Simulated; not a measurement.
Method: DFT PBE, scalar-relativistic, plane waves, PAW. Settings: cutoff 420 eV, Γ-centred meshes spaced at most about 0.3 Å⁻¹, and about 0.25 Å⁻¹ or finer for metals (2π included), Gaussian smearing. No spin polarisation in the final relaxations.

All energies are static (0 K, no zero-point motion).

Compare these two cells of Ti3SiN4, each relaxed at this level.

A.

```xyz
8
Lattice="4.2472 0.0000 0.0000 0.0000 4.2472 0.0000 0.0000 0.0000 4.2472" Properties=species:S:1:pos:R:3 pbc="T T T"
Ti    0.0000    0.0000    2.1236
Ti    2.1236    0.0000    0.0000
Ti    0.0000    2.1236    0.0000
Si    2.1236    2.1236    2.1236
N     2.1236    2.1236    0.0000
N     0.0000    2.1236    2.1236
N     2.1236    0.0000    2.1236
N     0.0000    0.0000    0.0000
```

B.

```xyz
8
Lattice="2.9735 0.0000 0.0000 0.0000 2.9735 0.0000 0.0000 0.0000 8.4009" Properties=species:S:1:pos:R:3 pbc="T T T"
Ti    0.0000    0.0000    6.2047
Ti    1.4867    1.4867    4.2004
Ti    0.0000    0.0000    2.1962
Si    1.4867    1.4867    0.0000
N     0.0000    0.0000    4.2004
N     1.4867    1.4867    1.8735
N     0.0000    0.0000    0.0000
N     1.4867    1.4867    6.5274
```

Question: Which placement of the atoms is lower in energy, and by how much?

Answer: B is lower, by 116 meV/atom. The two share one framework of sites and differ in which element sits where. A has Ti and Si ordered on rock salt sites, space group Pm-3m (No. 221), 9.6 Å³/atom and no gap on its mesh; B has Ti and Si ordered on rock salt sites, space group P4/mmm (No. 123), 9.3 Å³/atom and no gap. Counting N atoms around Si and Ti (those within 1.25 times the shortest such distance or 1.15 times the sum of covalent radii; a plus sign parts nearer from farther groups; a slash parts the counts of unlike sites), A has Ti 6, Si 6 and B has Ti 4+2/6, Si 2+4. The denser one is the lower, and pressure would at first widen the difference. Both come from invented guesses.

Cells relaxed within their symmetry can be saddle points.

Of two of the runs behind this (PBE cell relaxation; inputs of 8 atoms), the shorter took 81 s of wall time and the longer 3.6 min, on one thread of Intel Xeon at 2.5 GHz (Skylake/Cascade Lake). Launch command: `dft run input.yaml --threads 1 --pin off --max-ram 2560MiB --backend cpu --events-out ev --progress --plain --runs-dir out`. The hosts were shared, and the program was a development build.
